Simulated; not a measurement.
The elements of this relaxed trial crystal are hidden behind letters.

```
lattice vectors (Å)
   3.5475    0.0000    0.0000
  -1.7737    3.0722    0.0000
   0.0000    0.0000    8.6793
fractional positions
X 0.0000 0.0000 0.5000
X 0.3333 0.6667 0.1971
X 0.6667 0.3333 0.8029
Z 0.0000 0.0000 0.0000
Q 0.3333 0.6667 0.6509
Q 0.6667 0.3333 0.3491
```

Level of theory: DFT PBE, scalar-relativistic, plane waves, PAW. Settings of the last relaxation (6-atom cell): 420 eV, 12×12×4 k points, Gaussian smearing of 0.10 eV, no spin polarisation.

- Space group: P-3m1 (No. 164)
- Conventional cell: a = 3.547 Å, c = 8.679 Å
- Volume per atom: 15.77 Å³
- Density: 7.04 g/cm³
- Energy over the elements: −0.77 eV/atom
- Gap on the 12×12×4 mesh of the 6-atom cell: 0 eV (the bands overlap slightly)

Energies are uncorrected and count from the elements' standard states at the same level.

Problem. X is a d-block element of period 5, Z is a p-block element of period 3 and Q is a p-block element of period 2. Which elements are they?

Solution. X = Cd, Z = S, Q = O, so the formula is Cd3SO2. Density times volume gives a mean mass of 7.04 × 15.77/1.6605 = 66.9 u per atom, and this set has 66.9 u. Cd on a site of symmetry -3m has 6 O at 2.43 Å; S has 6 Cd at 2.67 Å; O has 6 Cd at 2.43–2.44 Å; 1 more site not described. Other sets within the hints have nearly the same mass, so mass alone doesn't settle it; this one was computed.

The zero gap may come from the functional, which often closes small gaps. Symmetry constrained the relaxation, so the result can be a saddle point. Another cell of the same search, in Cmc2_1, lies 107 meV/atom lower, so this cell isn't the stable form at this level.

Wall time of the runs, where recorded: PBE single point (2 runs, 6 atoms), 11 to 12 s each; PBE cell relaxation (3 runs, 6 to 12 atoms), 11 s to 7.3 min each. They ran on one thread of Intel Xeon Platinum 8375C (Ice Lake). Launch command: `dft run input.yaml --threads 1 --pin off --max-ram 2560MiB --backend cpu --events-out ev --progress --plain --runs-dir out`. This isn't a like-for-like benchmark. The hosts were shared, and the program was a development build.
